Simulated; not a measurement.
# RaSe in the CrB-type structure

Level of theory: DFT, PBE, scalar-relativistic, no spin polarisation; plane waves to 600 eV with PAW datasets, 6×6×4 k-mesh, Gaussian smearing of 0.05 eV; PAW files: the program's generated set soft_2.

```xyz
4
Lattice="2.2089 -6.4923 0.0000 2.2089 6.4923 0.0000 0.0000 0.0000 5.2281" Properties=species:S:1:pos:R:3 pbc="T T T"
Ra    2.2089   -4.9152    1.3070
Ra    2.2089    4.9152    3.9211
Se    2.2089   -1.5735    1.3070
Se    2.2089    1.5735    3.9211
```

This is a trial structure: the heavier alkaline earths' oxides and chalcogenides take the rock-salt structure.

The geometry was relaxed with PBE and stays fixed; the gap of the first row includes a band path, the others are on their meshes. A negative pressure means that the level wants a smaller cell.

```tsv
level	k-mesh	gap (eV)	P (GPa)	rough cost (core-min)
PBE	6×6×4	2.09	0.0	–
```

(1) One more run on this cell gave a gap of 2.01 eV, a pressure of -1.9 GPa. Which level was it?
A. LDA (6×6×4)
B. PBE with spin–orbit coupling (6×6×4)
C. r²SCAN (6×6×4)
D. PBEsol (6×6×4)

(2) One more run on this cell gave a gap of 1.98 eV, a pressure of -0.1 GPa. Which level was it?
A. PBEsol (6×6×4)
B. LDA (6×6×4)
C. r²SCAN (6×6×4)
D. PBE with spin–orbit coupling (6×6×4)

Answers:

(1) D.

(2) D.

The levels offered and not asked for:
| level | k-mesh | gap (eV) | P (GPa) | rough cost (core-min) |
| --- | --- | --- | --- | --- |
| r²SCAN | 6×6×4 | 2.49 | -0.2 | 0.7 |
| LDA | 6×6×4 | 1.93 | -3.0 | 0.4 |

**Reading the ladder.**

The pressures rise from LDA over PBEsol to PBE. The gradient terms favour an uneven density and so weaken the binding; PBEsol's are smaller than PBE's, and LDA has none.

Spin–orbit coupling narrows the gap on the mesh by 0.13 eV: it mixes and splits the levels near the band edges, and the outer parts move into the gap.

Kohn–Sham gaps of semilocal functionals lie under measured ones, often by a third or more.

Pressures are a third of the stress tensor's trace; costs are rough, on shared cores.
